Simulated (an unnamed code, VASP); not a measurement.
One calculation of GaP, two programs

```xyz
4
Lattice="3.8811 0.0000 0.0000 -1.9405 3.3611 0.0000 0.0000 0.0000 18.2908" Properties=species:S:1:pos:R:3 pbc="T T T"
Ga    0.0000    2.2408    4.8954
Ga    1.9405    3.3611    9.4008
P     1.9405    1.1204    4.5000
P     0.0000    4.4815    9.0054
```

Alike in both runs: task single point; functional PBE; dispersion D3(BJ); k mesh 9 × 9 × 1; occupations gaussian, width 0.05 eV; no spin polarisation.

```csv
,VASP,unnamed code
version,VASP 6.6.1,unnamed code
potentials or method,"VASP PAW PBE potentials, release 64 (Ga_d, P)","scalar-relativistic, plane waves, PAW"
plane-wave cutoff (eV),520,420
valence electrons in the cell,36,36
```

```csv
,VASP,unnamed code,unnamed code less VASP
gap on the k mesh at the Fermi level (eV),0.96,0.95,-0.016
least direct gap on the mesh (eV),1.37,1.36,-0.009
rms of the force components (eV/Å),0.020,0.019,-0.0017
```

With one functional, cell and mesh, what is left measures potentials, basis and numerics. The unnamed code warned: «xc_potential_rough_in_thin_density».

Time and hardware:

- unnamed code: 13 s of wall time on 1 thread of an Arm Neoverse N1, started by `dft run input.yaml --threads 1 --pin off --max-ram 3072MiB --backend cpu --events-out ev --progress --plain --runs-dir out`.

Each time is that of a single run on a host shared with other jobs, which can slow it. A time includes anything else that the run computed. The unnamed code was a development build. These times show the scale of the cost.
